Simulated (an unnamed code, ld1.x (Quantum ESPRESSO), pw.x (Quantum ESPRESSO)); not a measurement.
Equation-of-state test of one TM potential (B)

B, norm-conserving Troullier–Martins (Kleinman–Bylander form), made with ld1.x (Quantum ESPRESSO) 7.5 (PBE, scalar-relativistic). Core [He], reference 2s2 2p1. Waves: 2s (bound): rc 1.20 bohr; 2p (bound): rc 2.25 bohr; 3d channel at 0.25 Ry: rc 2.35 bohr. Local part: all-electron potential smoothed inside 1.45 bohr (lloc = -1). Core correction: a·sin(br)/r model core, default radius (core density twice the valence density).

Atomic tests: cutoffs needed: 21 Ry and 55 Ry (the cutoffs (Ry, on a coarse ladder) from which the occupation-weighted sum of valence levels, in a spherical-Bessel basis at the reference potential, stays within 10 and 1 mRy of its value at 400 Ry); ghost test: no extra level below or beside the all-electron valence levels (s, p, d, f tested) (spherical-Bessel basis up to 400 Ry, 20 bohr box); largest excitation error: +123 meV (all-electron minus pseudo) for 2s1 2p0, out of 7 test configurations.

Crystal test: bcc B in pw.x 7.5, no spin, 18³ k-points, Fermi–Dirac smearing 0.01 Ry, cutoffs 70/280 Ry. The reference is all-electron LAPW (unnamed code) with the same functional, mesh and smearing; V0 and B0 come from Birch–Murnaghan fits to the pressures at five volumes. Errors are pseudo minus all-electron; Δ is the rms difference of the E(V) curves that follow from these fits, minima aligned, over ±6 % about the mean V0. Mesh and smearing are coarse, so the numbers serve the comparison and aren't converged zero-temperature values; the lattice is a test structure that the element need not adopt.

| V (Å³/atom) | P all-electron (GPa) | P pseudo (GPa) |
| --- | --- | --- |
| 5.869 | 11.78 | 6.87 |
| 6.024 | 4.93 | 0.58 |
| 6.178 | -1.02 | -4.88 |
| 6.332 | -6.17 | -9.61 |
| 6.487 | -10.61 | -13.68 |

All-electron: a0 = 2.308 Å (V0 = 6.15 Å³/atom), B0 = 225.7 GPa.

Pseudopotential: mean pressure error (GPa): -3.93; a0 (Å): 2.294; a0 error (%): -0.61; B0 error (%): +0.0; Δ (meV/atom): 5.5. The largest radius (2.35 bohr) exceeds half the bond length (1.89 bohr), so the spheres overlap, which is one possible source of error among others. This is a poor potential for the solid.

At the middle volume, how do free energy and pressure move when the wave cutoff is lowered (ecutrho kept at four times it)?

| cutoff (Ry) | shift of F (meV/atom) | shift of P (GPa) |
| --- | --- | --- |
| 32 | +30.3 | +0.79 |
| 42 | +25.9 | -0.45 |
| 56 | +4.6 | -0.32 |

The run at the middle volume (195 k-points, 4 iterations) took about 5.4 s on one core of a shared host (Neoverse-V2, 96 threads, 742 GiB, load 57).
